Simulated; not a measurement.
# SiRu: from a first guess to the relaxed rocksalt type

First guess:

```yaml
crystal:
  lattice:
    - [0.00000, 2.44628, 2.44628]
    - [2.44628, 0.00000, 2.44628]
    - [2.44628, 2.44628, 0.00000]
  atoms:
    - { symbol: Ru, position: [0.00000, 0.00000, 0.00000] }
    - { symbol: Si, position: [0.50000, 0.50000, 0.50000] }
```

These are results of DFT, PBE, PAW with the program's default frozen-core files, scalar-relativistic, not measurements.

Cell and atoms relax within the symmetry of the start on a 12×12×12 k mesh with 0.08 eV Fermi–Dirac smearing.

The start is built from a prototype, known or not as a phase of this compound; the cutoff is 420 eV.

Q: What is the pressure of the first guess?

A: -0.74 GPa.

Q: What does it relax to?

A: a = 4.886 Å, b = 4.886 Å, c = 4.886 Å, α = 90.00°, β = 90.00°, γ = 90.00° (conventional cell), 14.58 Å³ per atom:
```cif
data_structure
_symmetry_space_group_name_H-M 'Fm-3m'
_symmetry_Int_Tables_number 225
_cell_length_a 4.8859
_cell_length_b 4.8859
_cell_length_c 4.8859
_cell_angle_alpha 90.000
_cell_angle_beta 90.000
_cell_angle_gamma 90.000
_cell_volume 116.63
loop_
_atom_site_label
_atom_site_type_symbol
_atom_site_symmetry_multiplicity
_atom_site_Wyckoff_symbol
_atom_site_fract_x
_atom_site_fract_y
_atom_site_fract_z
_atom_site_occupancy
Ru1 Ru 4 a 0.00000 0.00000 0.00000 1
Si1 Si 4 b 0.50000 0.00000 0.00000 1
```

Q: How much energy does the relaxation release?

A: 0 meV/atom.

Time and hardware: the run behind this (2 atoms in its input) took 3.7 s (wall time) on one thread (processor not recorded). The program was a development build.
